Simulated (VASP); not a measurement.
# HW16 in VASP: further runs

One slab, HW16, is run at these levels: PBE+D3(BJ), optB86b-vdW, rev-vdW-DF2; tasks: single point.

Everything below comes from runs of VASP 6.6.1. Logs are shortened: lines on timing, memory, paths and dates and some standing lists are left out, and cuts for length are marked.

## (1) The slab as given

The cell holds a slab with vacuum, 17 atoms: a = 6.320 Å, b = 5.473 Å, c = 23.203 Å, α = 90.00°, β = 90.00°, γ = 54.74°.

The cell was built by a generator and needn't be a form met in nature.

## (2) Single point, PBE+D3(BJ)

INCAR

```
SYSTEM = HW16
PREC = Accurate
ENCUT = 400
EDIFF = 1E-6
ISMEAR = 1
SIGMA = 0.1
LREAL = Auto
LASPH = .True.
NELM = 80
ALGO = Fast
ISIF = 2
LWAVE = .False.
LCHARG = .False.
GGA = PE
IVDW = 12
ISYM = 0
```

KPOINTS

```
Automatic mesh
0
Gamma
  5 6 1
  0 0 0
```

POSCAR

```
HW16
1.0
    6.3200000000      0.0000000000      0.0000000000
    3.1600000000      4.4689148571      0.0000000000
    0.0000000000      0.0000000000     23.2033722856
W H
16 1
Direct
    0.7500000000      0.5000000000      0.1077000000
    0.2500000000      0.5000000000      0.1077000000
    0.7500000000      0.0000000000      0.1077000000
    0.2500000000      0.0000000000      0.1077000000
    0.0000000000      0.0000000000      0.2040000000
    0.5000000000      0.0000000000      0.2040000000
    0.0000000000      0.5000000000      0.2040000000
    0.5000000000      0.5000000000      0.2040000000
    0.7501000000      0.4991000000      0.3005000000
    0.2496000000      0.5003000000      0.3008000000
    0.7500000000      0.0000000000      0.3008000000
    0.2497000000      0.0002000000      0.3008000000
    0.9980000000      0.0032000000      0.3947000000
    0.5006000000      0.9984000000      0.3941000000
    0.9987000000      0.4960000000      0.3954000000
    0.5046000000      0.4960000000      0.3954000000
    0.1772000000      0.6437000000      0.4407000000
```

Potentials or basis: VASP PAW PBE potentials, release 64 (W_sv, H).

Launch:

```bash
$ cat potpaw_PBE.64/W_sv/POTCAR potpaw_PBE.64/H/POTCAR > POTCAR
$ mpirun -np 4 vasp_std > vasp.out
```

OUTCAR:

```text
SYSTEM = HW16
   PREC = Accurate
   ENCUT = 400
   EDIFF = 1E-6
   ISMEAR = 1
   LREAL = Auto
   LASPH = .True.
   NELM = 80
   ISIF = 2
   GGA = PE
   IVDW = 12
   ISYM = 0
 IVDW          = 12

 ion  position               nearest neighbor table
   1  0.750  0.500  0.108-   3 2.74   3 2.74   4 2.74   4 2.74   8 2.74   7 2.74   2 3.16   2 3.16
                             6 3.16   5 3.16
   2  0.250  0.500  0.108-   4 2.74   3 2.74   4 2.74   3 2.74   8 2.74   7 2.74   1 3.16   1 3.16
                             5 3.16   6 3.16
   3  0.750  0.000  0.108-   1 2.74   1 2.74   2 2.74   2 2.74   6 2.74   5 2.74   4 3.16   4 3.16
                             8 3.16   7 3.16
   4  0.250  0.000  0.108-   2 2.74   1 2.74   2 2.74   1 2.74   6 2.74   5 2.74   3 3.16   3 3.16
                             7 3.16   8 3.16
   5  0.000  0.000  0.204-   7 2.74   7 2.74   8 2.74   8 2.74   3 2.74   4 2.74  12 2.75  11 2.75
                             6 3.16   6 3.16   1 3.16   2 3.16   9 3.16  10 3.17
   6  0.500  0.000  0.204-   8 2.74   7 2.74   8 2.74   7 2.74   3 2.74   4 2.74  11 2.75  12 2.75
                             5 3.16   5 3.16   2 3.16   1 3.16   9 3.17  10 3.17
   7  0.000  0.500  0.204-   5 2.74   5 2.74   6 2.74   6 2.74   1 2.74   2 2.74   9 2.74  10 2.75
                             8 3.16   8 3.16   3 3.16   4 3.16  12 3.17  11 3.17
   8  0.500  0.500  0.204-   6 2.74   5 2.74   6 2.74   5 2.74   1 2.74   2 2.74   9 2.74  10 2.75
                             7 3.16   7 3.16   4 3.16   3 3.16  11 3.17  12 3.17
   9  0.750  0.499  0.300-  15 2.70  16 2.70  11 2.73  12 2.73   8 2.74  12 2.74  11 2.74   7 2.74
                            13 3.11  14 3.11  10 3.16   5 3.16  10 3.16   6 3.17
  10  0.250  0.500  0.301-  16 2.72  15 2.72  11 2.73  12 2.74  12 2.74  11 2.74   7 2.75   8 2.75
                            14 3.12  13 3.13   9 3.16   9 3.16   5 3.17   6 3.17
  11  0.750  0.000  0.301-  14 2.68  13 2.69   9 2.73  10 2.73  10 2.74   9 2.74   5 2.75   6 2.75
                            16 3.12  15 3.15  12 3.16  12 3.16   8 3.17   7 3.17
  12  0.250  0.000  0.301-  14 2.68  13 2.69   9 2.73  10 2.74  10 2.74   9 2.74   5 2.75   6 2.75
                            15 3.12  16 3.15  11 3.16  11 3.16   7 3.17   8 3.17
  13  0.998  0.003  0.395-  17 1.93  11 2.69  12 2.69  16 2.70  15 2.70  15 2.77  16 2.77   9 3.11
                            10 3.13  14 3.16  14 3.16
  14  0.501  0.998  0.394-  12 2.68  11 2.68  15 2.73  16 2.74  16 2.74  15 2.74   9 3.11  10 3.12
                            13 3.16  13 3.16
  15  0.999  0.496  0.395-  17 2.02   9 2.70  13 2.70  10 2.72  14 2.73  14 2.74  13 2.77  12 3.12
                            16 3.12  11 3.15  16 3.20
  16  0.505  0.496  0.395-  17 2.03   9 2.70  13 2.70  10 2.72  14 2.74  14 2.74  13 2.77  11 3.12
                            15 3.12  12 3.15  15 3.20
  17  0.177  0.644  0.441-  13 1.93  15 2.02  16 2.03

IMPORTANT INFORMATION: All symmetrisations will be switched off!
NOSYMM: (Re-)initialisation of all symmetry stuff for point group C_1.

----------------------------------------------------------------------------------------

                                     Primitive cell

  volume of cell :     655.3454

  direct lattice vectors                    reciprocal lattice vectors
     6.320000000  0.000000000  0.000000000     0.158227848 -0.111883984  0.000000000
     3.160000000  4.468914857  0.000000000     0.000000000  0.223767969  0.000000000
     0.000000000  0.000000000 23.203372286     0.000000000  0.000000000  0.043097184

  length of vectors
     6.320000000  5.473280552 23.203372286     0.193788745  0.223767969  0.043097184

  position of ions in fractional coordinates (direct lattice)
     0.750000000  0.500000000  0.107700000
     0.250000000  0.500000000  0.107700000
     0.750000000  0.000000000  0.107700000
     0.250000000  0.000000000  0.107700000
     0.000000000  0.000000000  0.204000000
     0.500000000  0.000000000  0.204000000
[... 9 lines left out ...]
     0.504600000  0.496000000  0.395400000
     0.177200000  0.643700000  0.440700000

  ion indices of the primitive-cell ions
   primitive index   ion index
                 1           1
                 2           2
                 3           3
                 4           4
                 5           5
                 6           6
[... 9 lines left out ...]
                16          16
                17          17

----------------------------------------------------------------------------------------

 KPOINTS: Automatic mesh

Automatic generation of k-mesh.
 Grid dimensions read from file:
 generate k-points for:    5    6    1

 Generating k-lattice:

  Cartesian coordinates                     Fractional coordinates (reciprocal lattice)
     0.031645570 -0.022376797  0.000000000     0.200000000 -0.000000000  0.000000000
     0.000000000  0.037294661  0.000000000     0.000000000  0.166666667  0.000000000
     0.000000000  0.000000000  0.043097184     0.000000000  0.000000000  1.000000000

  Length of vectors
     0.038757749  0.037294661  0.043097184

  Shift w.r.t. Gamma in fractional coordinates (k-lattice)
     0.000000000  0.000000000  0.000000000

 -----------------------------------------------------------------------------
|                                                                             |
|           W    W    AA    RRRRR   N    N  II  N    N   GGGG   !!!           |
|           W    W   A  A   R    R  NN   N  II  NN   N  G    G  !!!           |
|           W    W  A    A  R    R  N N  N  II  N N  N  G       !!!           |
|           W WW W  AAAAAA  RRRRR   N  N N  II  N  N N  G  GGG   !            |
|           WW  WW  A    A  R   R   N   NN  II  N   NN  G    G                |
|           W    W  A    A  R    R  N    N  II  N    N   GGGG   !!!           |
|                                                                             |
|     Your reciprocal lattice and k-lattice belong to different lattice       |
|     classes:                                                                |
|                                                                             |
|        The reciprocal lattice is base centered orthorhombic,                |
|        whereas your k-lattice is simple monoclinic.                         |
|                                                                             |
|     Results are often still useful ...                                      |
|                                                                             |
 -----------------------------------------------------------------------------

 WARNING: IBZKPT: internal override: KBLOWUP is changed to .FALSE.
      ... skipping the blow-up phase ...

 Subroutine IBZKPT returns following result:
 ===========================================

 Found     16 irreducible k-points:

 Following reciprocal coordinates:
            Coordinates               Weight
  0.000000  0.000000  0.000000      1.000000
  0.200000 -0.000000  0.000000      2.000000
  0.400000  0.000000  0.000000      2.000000
  0.000000  0.166667  0.000000      2.000000
  0.200000  0.166667  0.000000      2.000000
  0.400000  0.166667  0.000000      2.000000
[... 8 lines left out ...]
  0.200000  0.500000  0.000000      2.000000
  0.400000  0.500000  0.000000      2.000000
   k-points           NKPTS =     16   k-points in BZ     NKDIM =     16   number of bands    NBANDS=    136
   number of dos      NEDOS =    301   number of ions     NIONS =     17
   total plane-waves  NPLWV = 241920
   dimension x,y,z NGX =    42 NGY =   36 NGZ =  160
   dimension x,y,z NGXF=    84 NGYF=   72 NGZF=  320
   ions per type =              16   1
   NGX,Y,Z   is equivalent  to a cutoff of  11.05, 10.93, 11.46 a.u.
   NGXF,Y,Z  is equivalent  to a cutoff of  22.10, 21.87, 22.93 a.u.
 SYSTEM =  HW16
   PREC   = accura    normal or accurate (medium, high low for compatibility)
   ISTART =      0    job   : 0-new  1-cont  2-samecut
   ICHARG =      2    charge: 1-file 2-atom 10-const
   ISPIN  =      1    spin polarized calculation?
   LNONCOLLINEAR =      F non collinear calculations
   LSORBIT =      F    spin-orbit coupling
   LASPH  =      T    aspherical Exc in radial PAW
   ENCUT  =  400.0 eV  29.40 Ry    5.42 a.u.  10.31  8.93 37.84*2*pi/ulx,y,z
   NELM   =     80;   NELMIN=  2; NELMDL= -5     # of ELM steps
   EDIFF  = 0.1E-05   stopping-criterion for ELM
   LREAL  =      T    real-space projection
   EDIFFG = 0.1E-04   stopping-criterion for IOM
   NSW    =      0    number of steps for IOM
   IBRION =     -1    ionic relax: 0-MD 1-quasi-New 2-CG
   NFREE  =      0    steps in history (QN), initial steepest desc. (CG)
   ISIF   =      2    stress and relaxation
   ISYM   =      0    0-nonsym 1-usesym 2-fastsym
   POTIM  = 0.5000    time-step for ionic-motion
   TEBEG  =    0.0;   TEEND  =   0.0 temperature during run
   PSTRESS=    0.0 pullay stress
   NELECT =     225.0000    total number of electrons
   NUPDOWN=      -1.0000    fix difference up-down
   EMIN   =  10.00;   EMAX   =-10.00  energy-range for DOS
   EFERMI =   0.00;   METHOD = LEGACY
   ISMEAR =     1;   SIGMA  =   0.10  broadening in eV -4-tet -1-fermi 0-gaus
   EFERMI_NEDOS =   21; number of points for ismear=-14 and -15
   IALGO  =     68    algorithm
   IMIX   =      4    mixing-type and parameters
     AMIX     =   0.40;   BMIX     =  1.00
     AMIX_MAG =   1.60;   BMIX_MAG =  1.00
  volume/ion in A,a.u.               =      38.55       260.15
  Fermi-wavevector in a.u.,A,eV,Ry     =   1.146337  2.166263 17.879255  1.314088
  Thomas-Fermi vector in A             =   2.283022
   LORBIT       =      0    0 simple, 1 ext, 2 COOP (PROOUT), +10 PAW based schemes
   GGA     = PE    functional components
   LHFCALC =     F    Hartree Fock is set to
   AEXX    =    0.0000 exact exchange contribution
   IVDW    =    12    specifies the selected vdW correction
   LEPSILON=     F    determine dielectric tensor
   LRPA    =     F    only Hartree local field effects (RPA)
 non-spin polarized calculation
 RMM-DIIS sequential band-by-band and
 Methfessel and Paxton  Order N= 1 SIGMA  =   0.10
  energy-cutoff  :      400.00
  volume of cell :      655.35
 maximum number of plane-waves:     11945
 NGX is ok and might be reduce to    42
   NGX = 21   NGY = 17   NGZ = 75

 number of electron     224.9999993 magnetization

 Free energy of the ion-electron system (eV)
  ---------------------------------------------------
  ext. energy  EPLUGINS =         0.00000000
  ---------------------------------------------------
  free energy    TOTEN  =      -199.83120063 eV

  energy without entropy =     -199.82877137  energy(sigma->0) =     -199.83039087

 E-fermi :   1.5499     XC(G=0):  -6.2209

 val. band max:        1.5369295012   @ k =  -0.4000   0.3333   0.0000
 cond. band min:       1.5540089864   @ k =   0.4000   0.0000   0.0000
 fundamental gap:      0.0170794852
 Fermi energy:         1.5499368750

 k-point     1 :       0.0000    0.0000    0.0000
  band No.  band energies     occupation
      1     -72.6244      2.00000
      2     -72.5659      2.00000
      3     -72.5233      2.00000
      4     -72.5178      2.00000
      5     -72.5065      2.00000
      6     -72.4994      2.00000
[... 116 lines left out ...]
    123       3.4982     -0.00000
    124       3.5185     -0.00000

 k-point     2 :       0.2000   -0.0000    0.0000
  band No.  band energies     occupation
      1     -72.6156      2.00000
      2     -72.5597      2.00000
      3     -72.5329      2.00000
      4     -72.5190      2.00000
      5     -72.5074      2.00000
      6     -72.4971      2.00000
[... 1894 lines left out ...]
    123       2.7900     -0.00000
    124       2.8373     -0.00000
 [bands above 124 left out]

------------------------ aborting loop because EDIFF is reached ----------------------------------------

 Edisp (eV)   -8.09461

 E8    (eV) :    -4.2746

  FORCE on cell =-STRESS in cart. coord.  units (eV):
  Direction    XX          YY          ZZ          XY          YZ          ZX
  --------------------------------------------------------------------------------------
  -------------------------------------------------------------------------------------
  Total     -19.55317   -12.19930    -4.09467    -0.08271    -0.13139     0.06132
  in kB     -47.80325   -29.82465   -10.01059    -0.20222    -0.32121     0.14992
  external pressure =      -29.21 kB  Pullay stress =        0.00 kB

 VOLUME and BASIS-vectors are now :
 -----------------------------------------------------------------------------
  energy-cutoff  :      400.00
  volume of cell :      655.35
      direct lattice vectors                 reciprocal lattice vectors
     6.320000000  0.000000000  0.000000000     0.158227848 -0.111883984  0.000000000
     3.160000000  4.468914857  0.000000000     0.000000000  0.223767969  0.000000000
     0.000000000  0.000000000 23.203372286     0.000000000  0.000000000  0.043097184

 POSITION                                       TOTAL-FORCE (eV/Angst)
 -----------------------------------------------------------------------------------
      6.32000      2.23446      2.49900        -0.008345     -0.005570      0.578345
      3.16000      2.23446      2.49900        -0.005077      0.017664      0.521317
      4.74000      0.00000      2.49900         0.002531     -0.013127      0.396759
      1.58000      0.00000      2.49900         0.017193      0.002345      0.382997
      0.00000      0.00000      4.73349        -0.006892      0.020961     -0.476018
      3.16000      0.00000      4.73349        -0.009154      0.009274     -0.454899
[... 9 lines left out ...]
      4.75643      2.21658      9.17461        -0.012804      0.015866      0.006409
      3.15400      2.87664     10.22573         0.017530      0.010518      0.030108
 -----------------------------------------------------------------------------------
    total drift:                               -0.001079      0.000094     -0.015063

  FREE ENERGIE OF THE ION-ELECTRON SYSTEM (eV)
  ---------------------------------------------------
  free  energy   TOTEN  =      -207.9258122744 eV

  energy  without entropy=     -207.9233830193  energy(sigma->0) =     -207.92500252
```

Run time: 6.4 min. Hardware: 4 MPI ranks of Intel Xeon 6975P-C (Granite Rapids), shared host; peak memory 0.36 GiB.

What came out:

```
Free energy                : -207.9258 eV
Largest force              : 0.578 eV/Å
Band gap on the k mesh     : none (metal or under the smearing width)
Dispersion energy per atom : -0.476 eV
```

Forces in eV/Å, atoms in the order of the input:
```
W   -0.008 -0.006  0.578
W   -0.005  0.018  0.521
W    0.003 -0.013  0.397
W    0.017  0.002  0.383
W   -0.007  0.021 -0.476
W   -0.009  0.009 -0.455
W    0.007  0.010 -0.523
W   -0.018 -0.008 -0.529
W   -0.004  0.005  0.009
W   -0.004  0.002 -0.015
W    0.008  0.000  0.005
W    0.019 -0.012  0.012
W    0.016 -0.022  0.045
W    0.001 -0.021  0.016
W   -0.019 -0.011 -0.005
W   -0.013  0.016  0.006
H    0.018  0.011  0.030
```

Levels at points of the mesh, in eV from the Fermi level:
```csv
k point,band 108,band 109,band 110,band 111,band 112,band 113,band 114,band 115,band 116,band 117
"(0.00, 0.00, 0.00)",0.51,0.60,0.62,0.69,0.74,0.74,0.82,1.09,1.10,1.67
"(0.00, 0.50, 0.00)",-0.86,-0.83,-0.80,-0.78,-0.71,-0.60,-0.58,-0.39,-0.34,0.05
```

Spin-orbit coupling is left out, which matters for the levels of W.

## (3) Single point, optB86b-vdW

Changes to INCAR since step 2:

```diff
@@ -13,4 +13,7 @@
 LCHARG = .False.
-GGA = PE
-IVDW = 12
+GGA = MK
+LUSE_VDW = .True.
+AGGAC = 0.0
+PARAM1 = 0.1234
+PARAM2 = 1.0
 ISYM = 0
```

KPOINTS is that of step 2.

POSCAR is that of step 2.

Potentials or basis: VASP PAW PBE potentials, release 64 (W_sv, H).

Launch:

```bash
$ cat potpaw_PBE.64/W_sv/POTCAR potpaw_PBE.64/H/POTCAR > POTCAR
$ mpirun -np 4 vasp_std > vasp.out
```

Run time: 9.5 min. Hardware: 4 MPI ranks of Intel Xeon 6975P-C (Granite Rapids), shared host; peak memory 0.66 GiB.

It converged, with:

| Quantity | Value |
| --- | --- |
| Free energy | -152.9801 eV |
| Largest force | 0.591 eV/Å |
| Band gap on the k mesh | none (metal or under the smearing width) |

Forces on the atoms (eV/Å):
```
W   -0.009 -0.009  0.585
W   -0.008  0.022  0.526
W    0.004 -0.012  0.415
W    0.018  0.002  0.395
W   -0.007  0.021 -0.536
W   -0.009  0.008 -0.513
W    0.006  0.012 -0.581
W   -0.014 -0.009 -0.591
W   -0.004  0.001  0.064
W   -0.004  0.003  0.048
W    0.011  0.004  0.067
W    0.015 -0.009  0.075
W    0.020  0.015  0.011
W    0.005 -0.026 -0.008
W   -0.039 -0.030 -0.024
W    0.001 -0.002 -0.011
H    0.017  0.009  0.078
```

Levels at points of the mesh, in eV from the Fermi level:
```csv
k point,band 110,band 111,band 112,band 113,band 114,band 115
"(0.00, 0.00, 0.00)",0.64,0.72,0.77,0.77,0.81,1.08
"(0.00, 0.50, 0.00)",-0.81,-0.79,-0.71,-0.61,-0.59,-0.40
```

Caveat: the PAW data sets were made with another functional, which shifts forces and pressure a little.

## (4) Single point, rev-vdW-DF2

Changes to INCAR since step 3:

```diff
@@ -17,3 +17,4 @@
 PARAM1 = 0.1234
-PARAM2 = 1.0
+PARAM2 = 0.711357
+ZAB_VDW = -1.8867
 ISYM = 0
```

KPOINTS is that of step 3.

POSCAR is that of step 3.

Launch:

```bash
$ cat potpaw_PBE.64/W_sv/POTCAR potpaw_PBE.64/H/POTCAR > POTCAR
$ mpirun -np 4 vasp_std > vasp.out
```

Wall time 9.6 min (4 MPI ranks of Intel Xeon 6975P-C (Granite Rapids), shared host); peak memory 0.67 GiB.

The run converged. Its results:

```
Free energy            : -156.7790 eV
Largest force          : 0.588 eV/Å
Band gap on the k mesh : none (metal or under the smearing width)
```

Forces on the atoms (eV/Å):
```
W   -0.010 -0.010  0.569
W   -0.008  0.023  0.510
W    0.004 -0.012  0.402
W    0.018  0.002  0.382
W   -0.007  0.021 -0.532
W   -0.009  0.007 -0.509
W    0.006  0.013 -0.577
W   -0.013 -0.010 -0.587
W   -0.005 -0.001  0.060
W   -0.005  0.003  0.045
W    0.011  0.005  0.064
W    0.015 -0.009  0.073
W    0.021  0.013  0.026
W    0.006 -0.025  0.003
W   -0.037 -0.030 -0.007
W   -0.002 -0.002  0.006
H    0.017  0.010  0.072
```

Levels at points of the mesh, in eV from the Fermi level:
| k point | band 110 | band 111 | band 112 | band 113 | band 114 | band 115 |
| --- | --- | --- | --- | --- | --- | --- |
| (0.00, 0.00, 0.00) | 0.64 | 0.73 | 0.77 | 0.78 | 0.81 | 1.07 |
| (0.00, 0.50, 0.00) | -0.82 | -0.79 | -0.71 | -0.61 | -0.60 | -0.40 |

Caveat: the PAW data sets were made with another functional, which shifts forces and pressure a little.

## (5) Overview

| level | gap on the mesh (eV) | largest force (eV/Å) |
| --- | --- | --- |
| PBE+D3(BJ) | none | 0.58 |
| optB86b-vdW | none | 0.59 |
| rev-vdW-DF2 | none | 0.59 |

Alike in all rows: task single point; potentials or basis VASP PAW PBE potentials, release 64 (W_sv, H); no spin polarisation; cell as given; k mesh 5 × 6 × 1; cutoff (eV) 400; smearing methfessel-paxton 0.1 eV.

Every run on the cell as given and a fine mesh finds a metal.

Caveats: the PAW data sets were made with another functional, which shifts forces and pressure a little (some runs).

Total energies depend on the potentials used, so only differences within one code and one set of settings carry meaning.
